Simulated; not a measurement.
# ZrPt in the CsCl-type structure: a workflow

**The experiment.** The Crystallography Open Database holds a cell as deposited of cubic ZrPt (space group Pm-3m), temperature not stated (1964): a = 3.310 Å, 18.13 Å³/atom.

Method: PBE, scalar-relativistic; no spin polarisation; PAW, 420 eV, 10×10×10 k-mesh, Gaussian smearing of 0.05 eV; PAW files: the program's generated set soft_2.

The start was a prototype's sites filled with these elements; the Crystallography Open Database holds the compound in this structure.

Starting cell, 1 % over the database's volume:

```
Zr Pt
1.0
     3.32099    0.00000    0.00000
     0.00000    3.32099    0.00000
     0.00000    0.00000    3.32099
Zr Pt
1 1
Direct
  0.00000 0.00000 0.00000
  0.50000 0.50000 0.50000
```

The runs in order:

```csv
run,level,k-mesh,kind,V (Å³/atom),P (GPa),E − E(final) (meV/atom),gap on the mesh (eV)
1,PBE,10×10×10,fixed cell,18.31,5.4,9.1,metal
2,PBE,10×10×10,fixed cell,18.97,-0.9,0.3,metal
3,PBE,10×10×10,fixed cell,18.87,0.0,0.0,metal
```

Cell and atoms are those of this level's equilibrium.

The final structure (symmetry read at 0.01 Å). Symmetry: Pm-3m, No. 221, cubic system. The conventional cell has a = 3.354 Å, b = 3.354 Å, c = 3.354 Å, α = 90.00°, β = 90.00°, γ = 90.00°. Around Zr (site symmetry m-3m) lie 8 Pt at 2.90 Å. Pt (site symmetry m-3m) has 8 Zr at 2.90 Å as nearest neighbours. (Shells end 15 % past the nearest neighbour.)

At the final geometry the gap, band path included, is zero (metallic). The equation of state gives B0 = 169 GPa and B0′ = 4.5. Against the elements' standard states, run alike and uncorrected, the formation energy is -0.93 eV/atom. 

**Against experiment.** PBE gives 3.354 Å and 18.87 Å³/atom, +4.1 % in volume (+1.3 % in length) from the database's cell. PBE usually overestimates volumes by a few per cent. Spin–orbit coupling, left out, also moves the volume of such heavy elements' compounds.

Spin–orbit coupling, which matters for such heavy elements, is left out.

Time and hardware: 11 of the runs behind this (PBE single point; inputs of 2 atoms) needed 1.2 to 9.3 s of wall time each (median 1.4 s), on 2 threads of Arm Neoverse V1. Launch command: `dft run input.yaml --threads 2 --pin off --max-ram 2662MiB --backend cpu --events-out ev --progress --plain --runs-dir out`. The hosts were shared, so the times are rough. The program was a development build.
